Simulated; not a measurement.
# LaI2 (MoSi2 type): exact exchange against the cheap answer (a further series), part 3 of 3

Aim: see how the gap and pressure of LaI2 (MoSi2 type) move with the amount and range of exact exchange, and what each run costs.

DFT at several levels, plane waves, PAW. Earlier steps stand in the parts before.

### 4 PBE0 form (fraction 0.35)

input.yaml reads:

```yaml
crystal:
  lattice:
    - [-1.9573229482, 1.9573229482, 7.011265169]
    - [1.9573229482, -1.9573229482, 7.011265169]
    - [1.9573229482, 1.9573229482, -7.011265169]
  atoms:
    - { symbol: La, position: [0.0, 0.0, 0.0] }
    - { symbol: I, position: [0.365510896, 0.365510896, 0.0] }
    - { symbol: I, position: [0.634489104, 0.634489104, 0.0] }
basis:
  ecutwfc: 420
  ecutrho_ratio: 4
kpoints:
  mp_grid: { grid: [6, 6, 6] }
hamiltonian:
  xc: { exchange: pbe, correlation: pbe, exx: { coeff: 0.35 } }
scf:
  occupations: { method: gaussian, width: 0.05 }
  n_extra_bands: 10
output:
  forces: true
  stress: true
  eigenvalues: true
  populations: true
  hubbard: { sites: [{ species: La, l: f }] }
  dos: { projected: true, de: 0.02 }
```

Started as:

```bash
$ dft run input.yaml --threads 4 --pin off --max-ram 6144MiB --backend cpu --events-out ev --progress --plain --runs-dir out
```

Log:

```text
Warning: output.stress: scf.convergence.dr2_threshold = 1e-7 eV (the SCF's general default) is looser than the 3e-10 eV advised for a printed stress (1e-10 eV for each atom of the cell: 3). What an SCF threshold leaves in a stress goes as its square root, and in the free energy as the threshold itself, and one threshold admits the most on a small cell: of the crystals measured, under no hybrid functional and no lock of the moments, on runs that ended without the residual-converged pass, on stresses that held no estimate of that error, the worst erred by over 100 MPa in a component at 1e-7 eV an atom and by under 5 at 1e-10. Set scf.convergence.dr2_threshold to 3e-10 eV or tighter. The threshold is an SCF's pass mark: one that does not reach it within its budget of iterations ends unconverged, or closes short of it on a stop that the run arms, and scf.convergence.dr2_threshold's page says what that costs each kind of run
Warning: output.stress: scf.exx.energy_threshold = 1e-6 eV is looser than the 3e-8 eV advised for a stress under a hybrid functional (1e-8 eV for each atom of the cell: 3). Every SCF of the exchange loop can meet its threshold on dr2 while the loop round them stops early: no threshold on dr2 bounds what that leaves in the stress. Set scf.exx.energy_threshold to 3e-8 eV or tighter. The threshold is the loop's pass mark: a loop that does not reach it within its budget of cycles ends unconverged, and scf.exx.energy_threshold's page has the law
Warning: RAYON_NUM_THREADS=4 ignored (pool sized by the plan → 4); use --threads N
basis.fft_grid_basis auto: the FFT boxes are laid along the combinations [[1, 0, 1], [0, 1, 1], [0, 0, 1]] of the cell's own vectors, 3.915, 3.915 and 7.538 Å long. The dense box has 27×27×54 points. Along the cell's own vectors, as sized, it would have 54×54×54, 4.00 times as many. Of the 16 symmetry operations that the crystal satisfies within crystal.symmetry.tolerance (time reversal apart; of a slab, those that keep its plane) the dense box along the cell's own vectors carries 16, and the one as laid loses 12 of those. basis.fft_grid_basis: typed keeps the cell's own vectors: state it where this run's energies or levels are differenced outside the engine with another run's, or held beside a run that keeps those vectors.
La: projections on atomic orbitals take those of the free atom [Kr 4d10] 4f0 5s2 5p6 5d1 6s2, of charge +0.00 (hamiltonian.pseudopotentials.projection_atoms); the dataset's partial waves leave at most 1.9e-5 of an orbital's norm unspanned inside its sphere
scf.n_extra_bands = 10 over 23 filled bands (N_el = 45.0): the run solves 33 bands
Engine: dft, aarch64-unknown-linux-gnu
Pseudopotentials: kind: paw
Pseudopotential: La, paw, valence charge 11, recommended cutoff 420 eV (normal), La.paw
Pseudopotential: I, paw, valence charge 17, recommended cutoff 420 eV (normal), I.paw
Functional definition: unnamed
  parameter a_1 = 0.35
  exchange = (1 - a_1)*pbe_x + a_1*exact_x
  correlation = pbe_c
Crystal: 3 atoms, lattice volume = 107.444 Å³
Basis set: ecut = 420 eV, 2123 PW (Γ), FFT grids on a1+a3, a2+a3, a3, exchange–correlation on 54×54×108 points (8 copies of the dense FFT grid, shifted against one another)
Bands: 33, of which v1, the nominal top of the filled ones, is band 23 counted from 1 (22 counted from 0)
Symmetry: 16 space group operations
Space group: I4/mmm (ITA 139), of the structure as read, at distance tolerance 4.8e-5 Å
k-points: 30 of 216
Non-local potential: La, projectors of the file, l = 0: 3, l = 1: 2, l = 2: 2, l = 3: 3
Non-local potential: I, projectors of the file, l = 0: 2, l = 1: 2, l = 2: 2, l = 3: 2
PAW form: soft (Blöchl's): semilocal exchange-correlation on the pseudo side does not see the compensation charge
PAW frozen core: La, regenerated for the run's functional, and the local potential with it (the file was generated under x = pbe(κ = 0.804, μ = 0.2195149727645171), c = pbe(β = 0.06672455060314922))
PAW frozen core: I, regenerated for the run's functional, and the local potential with it (the file was generated under x = pbe(κ = 0.804, μ = 0.2195149727645171), c = pbe(β = 0.06672455060314922))
PAW one-centre angular grid: La, 590 points (default); XC on 64 Gauss nodes
PAW one-centre angular grid: I, 590 points (default); XC on 64 Gauss nodes
Initial density: superposition of atomic densities (neutral atoms: chi_scale 0, normalization atom), corrected by the library's trained network
Initial wavefunctions: pseudopotential atomic-orbital guess
Functional: x = pbe(κ = 0.804, μ = 0.2195149727645171), c = pbe(β = 0.06672455060314922), warm-up for x = 0.65 pbe(κ = 0.804, μ = 0.2195149727645171) + 0.35 exact, c = pbe(β = 0.06672455060314922)
SCF iter   1: F=—  HF=-21280.147852 eV  |F-HF|=—  |Δ(HF+E_count)|=         —  Δρ=3.80e-3  dr2=6.00e-2  ethr=1.77e-3  ⟨swp⟩=5.6  Hψ=4040  notcnv=0
preconditioner: auto → Kerker (q_TF=auto, 2.360 Å⁻¹)  [metal: Δε(μ)=0.034 eV  Ē_g=7.751 eV  σ=0.050 eV  W_gap=0.36  n_scr=24 (ndim 8)  ℏωp=14.8 eV  f_vac=0.042  D(μ)=3.71/eV (n_scr^D=32)]
SCF iter   2: F=—  HF=-21280.143431 eV  |F-HF|=—  |Δ(HF+E_count)|=   4.42e-3  Δρ=2.52e-3  dr2=3.00e-2  ethr=1.33e-4  ⟨swp⟩=3.2  Hψ=2037  notcnv=0  defer=4
iter 3 solved again at ethr=2.67e-6 eV; its pass at ethr=6.66e-5 eV (dr2=1.20e-3 eV) is discarded
SCF iter   3: F=—  HF=-21280.139078 eV  |F-HF|=—  |Δ(HF+E_count)|=   4.35e-3  Δρ=7.02e-4  dr2=1.22e-3  ethr=2.67e-6  ⟨swp⟩=3.0  Hψ=4202  notcnv=0  defer=2
SCF iter   4: F=—  HF=-21280.139035 eV  |F-HF|=—  |Δ(HF+E_count)|=   4.31e-5  Δρ=2.94e-4  dr2=4.08e-4  ethr=2.67e-6  ⟨swp⟩=2.5  Hψ=1907  notcnv=0  defer=1
SCF iter   5: F=—  HF=-21280.139027 eV  |F-HF|=—  |Δ(HF+E_count)|=   7.44e-6  Δρ=1.26e-4  dr2=4.90e-5  ethr=9.07e-7  ⟨swp⟩=3.2  Hψ=1922  notcnv=0  defer=1
SCF iter   6: F=—  HF=-21280.139042 eV  |F-HF|=—  |Δ(HF+E_count)|=   1.45e-5  Δρ=5.50e-5  dr2=5.81e-6  ethr=1.09e-7  ⟨swp⟩=4.0  Hψ=1939  notcnv=0
SCF iter   7: F=—  HF=-21280.139046 eV  |F-HF|=—  |Δ(HF+E_count)|=   4.13e-6  Δρ=2.50e-5  dr2=8.62e-7  ethr=1.29e-8  ⟨swp⟩=4.1  Hψ=2331  notcnv=0
SCF iter   8: F=—  HF=-21280.139046 eV  |F-HF|=—  |Δ(HF+E_count)|=   7.52e-8  Δρ=8.96e-6  dr2=1.31e-7  ethr=1.91e-9  ⟨swp⟩=3.1  Hψ=2233  notcnv=0
SCF iter   9: F=—  HF=-21280.139046 eV  |F-HF|=—  |Δ(HF+E_count)|=   5.13e-8  Δρ=2.75e-6  dr2=9.58e-9  ethr=2.92e-10  ⟨swp⟩=3.4  Hψ=1928  notcnv=0
[... 2 lines left out ...]
SCF 1 converged in 11 iterations: F = -21280.139046 eV  dr2 = 1.25e-10
Initial density: handed on by an earlier stage of this run
Initial wavefunctions: those handed on with the density
Functional: x = 0.65 pbe(κ = 0.804, μ = 0.2195149727645171) + 0.35 exact, c = pbe(β = 0.06672455060314922)
Frozen-core exchange: fock
[... 2 lines left out ...]
preconditioner: auto → none  [insulator: Δε(μ)=0.171 eV  Ē_g=9.733 eV  σ=0.050 eV  W_gap=0.61  n_scr=24 (ndim 8)  ℏωp=12.9 eV  f_vac=0.034  D(μ)=1.90/eV (n_scr^D=10)]
[... 6 lines left out ...]
SCF 2 converged in 7 iterations: F = -21295.901418 eV  dr2 = 6.04e-9
  Residual-converged pass: ⟨swp⟩=3.0  Hψ=2252  notcnv=0  max |occ|·‖R‖ = 6.6e-6 eV (tolerance 6.7e-6 eV)  dr2=6.10e-9  dr2_onsite=2.74e-9  max |Δocc| = 1.4e-10
hybrid outer 1: dexx = +4.079e-2 eV, tail = 3.21e-2 eV
Frozen-core exchange: fock
[... 1 line left out ...]
preconditioner: auto → none  [insulator: Δε(μ)=0.174 eV  Ē_g=9.204 eV  σ=0.050 eV  W_gap=0.75  n_scr=24 (ndim 8)  ℏωp=12.9 eV  f_vac=0.035  D(μ)=0.67/eV (n_scr^D=2)]
[... 3 lines left out ...]
SCF 3 stopped early in 4 iterations: F = -21295.956186 eV  dr2 = 7.99e-5
  Residual-converged pass: ⟨swp⟩=3.4  Hψ=2174  notcnv=0  max |occ|·‖R‖ = 6.7e-6 eV (tolerance 6.7e-6 eV)  dr2=7.99e-5  dr2_onsite=1.32e-6  max |Δocc| = 5.7e-13
hybrid outer 2: dexx = +4.985e-3 eV, tail = 2.63e-3 eV, Δε = 2.01e-1 eV (about 1.81e-2 eV left of the loop's levels), ΔF = 1.37e-1 eV/Å (tail 7.36e-2)
Frozen-core exchange: fock
[... 1 line left out ...]
preconditioner: auto → none  [insulator: Δε(μ)=0.376 eV  Ē_g=9.147 eV  σ=0.050 eV  W_gap=0.75  n_scr=24 (ndim 8)  ℏωp=12.9 eV  f_vac=0.037  D(μ)=0.67/eV (n_scr^D=2)]
[... 3 lines left out ...]
SCF iter   5: F=—  HF=-21295.956371 eV  |F-HF|=—  |Δ(HF+E_count)|=  4.69e-10  Δρ=6.36e-7  dr2=4.58e-7  ethr=1.64e-11  ⟨swp⟩=4.4  Hψ=2921  notcnv=0
SCF iter   6: F=—  HF=-21295.956375 eV  |F-HF|=—  |Δ(HF+E_count)|=   3.47e-6  Δρ=8.34e-6  dr2=1.07e-7  ethr=1.20e-12 (applied; sched 1.00e-12)  ⟨swp⟩=6.4  Hψ=4057  notcnv=0  reapply=5
SCF iter   7: F=—  HF=-21295.956375 eV  |F-HF|=—  |Δ(HF+E_count)|=   2.38e-8  Δρ=3.42e-7  dr2=4.59e-8  ethr=1.00e-12  ⟨swp⟩=5.1  Hψ=2794  notcnv=0
Mixer restart at iter 7: flushing history
SCF iter   8: F=—  HF=-21295.956375 eV  |F-HF|=—  |Δ(HF+E_count)|=   3.15e-7  Δρ=2.89e-6  dr2=1.42e-8  ethr=1.04e-12 (applied; sched 1.00e-12)  ⟨swp⟩=5.8  Hψ=3024  notcnv=0
SCF iter   9: F=—  HF=-21295.956375 eV  |F-HF|=—  |Δ(HF+E_count)|=   4.27e-8  Δρ=1.18e-6  dr2=2.94e-9  ethr=1.00e-12  ⟨swp⟩=4.9  Hψ=2465  notcnv=0
SCF iter  10: F=—  HF=-21295.956375 eV  |F-HF|=—  |Δ(HF+E_count)|=   7.19e-9  Δρ=4.04e-7  dr2=1.01e-9  ethr=1.00e-12  ⟨swp⟩=5.2  Hψ=2751  notcnv=0
SCF iter  11: F=-21295.956375 eV  HF=-21295.956375 eV  |F-HF|=9.09e-11  |Δ(HF+E_count)|=  9.46e-11  Δρ=1.73e-7  dr2=1.15e-10  ethr=1.00e-12  ⟨swp⟩=4.6  Hψ=2339  notcnv=0
SCF 4 converged in 11 iterations: F = -21295.956375 eV  dr2 = 1.15e-10
  Residual-converged pass: ⟨swp⟩=3.9  Hψ=2395  notcnv=0  max |occ|·‖R‖ = 2.7e-7 eV (tolerance 2.7e-7 eV)  dr2=1.20e-10  dr2_onsite=3.16e-12  max |Δocc| = 7.7e-13
hybrid outer 3: dexx = +2.573e-5 eV, tail = 1.01e-5 eV, Δε = 9.06e-3 eV (about 2.50e-4 eV left of the loop's levels), ΔF = 1.01e-2 eV/Å (tail 5.41e-3)
Frozen-core exchange: fock
SCF iter   1: F=—  HF=-21295.956375 eV  |F-HF|=—  |Δ(HF+E_count)|=         —  Δρ=7.56e-7  dr2=4.22e-10  ethr=6.15e-10  ⟨swp⟩=9.5  Hψ=3332  notcnv=0
preconditioner: auto → none  [insulator: Δε(μ)=0.376 eV  Ē_g=9.139 eV  σ=0.050 eV  W_gap=0.75  n_scr=24 (ndim 8)  ℏωp=12.9 eV  f_vac=0.037  D(μ)=0.67/eV (n_scr^D=2)]
SCF iter   2: F=-21295.956375 eV  HF=-21295.956375 eV  |F-HF|=5.09e-11  |Δ(HF+E_count)|=   1.38e-9  Δρ=3.91e-7  dr2=9.81e-11  ethr=1.00e-12  ⟨swp⟩=4.9  Hψ=2337  notcnv=0
SCF 5 converged in 2 iterations: F = -21295.956375 eV  dr2 = 9.81e-11
  Residual-converged pass: ⟨swp⟩=3.9  Hψ=2402  notcnv=0  max |occ|·‖R‖ = 2.7e-7 eV (tolerance 2.7e-7 eV)  dr2=9.95e-11  dr2_onsite=1.56e-11  max |Δocc| = 1.9e-13
hybrid outer 4: dexx = +1.662e-9 eV, tail = 2.61e-10 eV, Δε = 5.61e-5 eV (about 7.87e-6 eV left of the loop's levels), ΔF = 6.51e-5 eV/Å (tail 4.45e-5)
hybrid SCF converged: 4 outer / 24 inner (+11 warm-up), last move |dexx| = 1.66e-9 eV, tail = 2.61e-10 eV
Stability not checked: this state was not tested for a lower state beside it, because the functional holds exact exchange (a hybrid, or Hartree-Fock), whose exchange loop this test does not read (fock_operator; see scf.lower_state_search)
Free energy (F): -21295.956375 eV
Frozen-core exchange: fock
Harris-Foulkes:  -21295.956375 eV  (|F-HF|=5.09e-11)
Internal energy: -21295.955543 eV  (E = F + TS)
E sigma→0 (E₀):  -21295.955959 eV
Entropy (-TS):   -0.000832 eV (-0.277 meV/atom)
Fermi energy:    10.384017 eV
--- Per-component energies (eV) ---
  E_band       = -899.237108
  E_kinetic    = 570.282292
  E_local      = -4168.300984  (includes V_loc(G=0)·N_el)
  E_nonlocal   = -89.035376
  E_hartree    = 2120.291661
  E_xc         = -270.559626
  E_vxc        = -277.655555  (∫ρ·V_xc dr)
  E_exx        = -197.370422  (= α·E_x^exact, valence–valence)
  E_paw        = -14992.282179  (= ΣΔE_a)
  E_vpaw       = -780.369726  (= ΣTr[D̂ρ^β])
  E_aug_tail   = 0.000021  (compensation charges beyond the density's cutoff)
  E_ewald      = -4267.767004
  E_core_change = -1.213926  (= ΣΔE_core)
  E_smearing   = -0.000832  (= −TS)
  E_closure    = 0.000000  (closes the sum)
  Σ components = -21295.956375   (vs F -21295.956375, Δ=0.00e0)
--- Forces (eV/Å), atoms counted from 1 ---
  atom   1  La     0.00000000     0.00000000     0.00000000
  atom   2  I      0.00000000     0.00000000     0.07059523
  atom   3  I     -0.00000000    -0.00000000    -0.07059523
  max |Σ_I F_I| component: 1.63e-19 eV/Å
--- Stress (GPa, compression-positive) ---
        0.805174      -0.000000       0.000000
       -0.000000       0.805174       0.000000
       -0.000000       0.000000       0.486455
  P = ⅓ Tr σ = 0.6989 GPa (6.989 kbar)
--- Band table (eV; the first three rows and the last of 30) ---
  k-point 0: bands = ["-40.8661", "-40.8660", "-40.8638", "-40.8638", "-40.8565", "-40.8565", "-40.8565", "-40.8565", "-40.8538", "-40.8518", "-28.2045", "-10.7222", "-10.0171", "-10.0171", "-7.2910", "-6.1797", "2.2996", "5.3658", "5.3658", "6.0432", "6.0432", "6.2543", "7.7230", "11.8404", "13.2157", "13.3321", "14.1744", "14.1882", "14.4010", "14.4010", "14.4987", "14.7250", "14.7250"]
  k-point 1: bands = ["-40.8662", "-40.8661", "-40.8630", "-40.8630", "-40.8567", "-40.8566", "-40.8566", "-40.8565", "-40.8535", "-40.8515", "-28.1782", "-10.5959", "-10.3121", "-10.1704", "-6.8357", "-6.2373", "2.8479", "4.4833", "4.6311", "5.1719", "5.1956", "6.0530", "9.5140", "11.9481", "13.2947", "13.5204", "13.9516", "14.2357", "14.4124", "14.5417", "14.5432", "14.7197", "14.7262"]
  k-point 2: bands = ["-40.8666", "-40.8665", "-40.8613", "-40.8613", "-40.8571", "-40.8568", "-40.8567", "-40.8565", "-40.8529", "-40.8510", "-28.1274", "-10.5747", "-10.4573", "-10.3901", "-6.3982", "-6.1522", "2.9113", "3.2401", "3.9687", "4.1801", "4.3392", "6.0458", "11.7994", "12.8037", "12.8770", "13.3724", "13.5118", "13.8547", "14.5960", "14.6036", "14.7106", "14.7781", "14.8102"]
  k-point 29: bands = ["-40.8661", "-40.8659", "-40.8639", "-40.8638", "-40.8569", "-40.8569", "-40.8562", "-40.8562", "-40.8537", "-40.8518", "-28.2045", "-10.7382", "-10.0171", "-10.0171", "-7.0080", "-6.5075", "3.4706", "4.4613", "5.6750", "5.6750", "5.7066", "5.7066", "7.7051", "11.3564", "13.4760", "14.1792", "14.3490", "14.3490", "14.4966", "14.6170", "14.8187", "14.8753", "14.8753"]
--- Löwdin populations: 3 sites ---
  site symbol       q [e]
     0     La     10.7102
     1      I     17.0943
     2      I     17.0943
  spilling = 0.002250 (of n_electrons = 45.000000)
--- Occupation matrices: 1 shell (Löwdin-built; ε = 2.00e-2, provisional) ---
  La0 f_4F: site group D4h (4/mmm)
  La0 f_4F -      Tr n = 0.0567  λ = 0.004 0.004 0.004 0.007 0.009 0.009 0.021  [7× z3 0.14 Eu(0.57)]
  Tr n, λ and their labels are of the run-group-symmetrised matrices; stabiliser: 32 of 32 elements of G0×{1,Θ} (closed), max defect 3.2e-17 at τ = 4.2e-3
```

Run time: 1.9 min. Hardware: 4 threads of Arm Neoverse V1, shared host; peak memory 4.6 GiB.

In short: volume 35.815 Å³/atom, pressure 0.70 GPa, a metal on this mesh.

States per cell in windows of 1 eV (zero at the Fermi level), total and by projection:

| from | to | total | I 5p | La 5d | La 4f |
| --- | --- | --- | --- | --- | --- |
| -7 | -6 | 3.34 | 2.80 | 0.34 | 0.02 |
| -6 | -5 | 3.16 | 2.73 | 0.30 | 0.02 |
| -5 | -4 | 3.01 | 2.75 | 0.18 | 0.04 |
| -4 | -3 | 0.00 | 0.00 | 0.00 | 0.00 |
| -3 | -2 | 0.06 | 0.00 | 0.06 | 0.00 |
| -2 | -1 | 0.37 | 0.03 | 0.32 | 0.01 |
| -1 | 0 | 0.71 | 0.05 | 0.61 | 0.01 |
| 0 | 1 | 0.46 | 0.02 | 0.40 | 0.01 |
| 1 | 2 | 1.03 | 0.06 | 0.81 | 0.04 |
| 2 | 3 | 3.09 | 0.23 | 1.96 | 0.33 |
| 3 | 4 | 6.99 | 0.54 | 2.28 | 3.05 |

Below -7 eV the file holds 2.5 more states, down to its end at -10 eV.

The projection uses the shells of the potentials' files: it has no valence p orbitals on La, so such weight is missing from the shares.

### 5 The sweep

This closing draws on all 3 parts.

| level | exact exchange | gap on the mesh (eV) | change of gap (eV) | pressure (GPa) | wall time | CPU time |
| --- | --- | --- | --- | --- | --- | --- |
| PBE (earlier series) | 0.00 | metal | 0 | 1.4 | 3 s | 11 s |
| HSE06 form (fraction 0.15, screening 0.5 Å⁻¹) | 0.15 | metal | 0 | 1.2 | 88 s | 5.4 min |
| HSE06 form (fraction 0.45, screening 0.5 Å⁻¹) | 0.45 | metal | 0 | 0.9 | 1.7 min | 6.4 min |
| PBE0 form (fraction 0.35) | 0.35 | metal | 0 | 0.7 | 1.9 min | 7.2 min |

Changes count from PBE. Times are on 4 threads of Arm Neoverse V1, shared host; the hybrid runs also made densities of states.

Every hybrid shown leaves the cell metallic on this mesh. The pressure spans 0.7 to 1.4 GPa, negative where a level wants a smaller cell on this coarse mesh, whose own error is in all of them. «metal» means no gap on the mesh; bands that overlap can still move apart without opening one. The median run with exact exchange took 35 times the CPU time of the cheap one. Gaps are over this coarse mesh alone, and total energies of different levels can't be compared. Spin polarisation wasn't allowed in this run. The program warned that the SCF threshold is loose for the stress of this hybrid run. For a metal under a hybrid functional this mesh is coarse. No dispersion term is included, so distances between weakly bound layers or units are the least certain numbers.
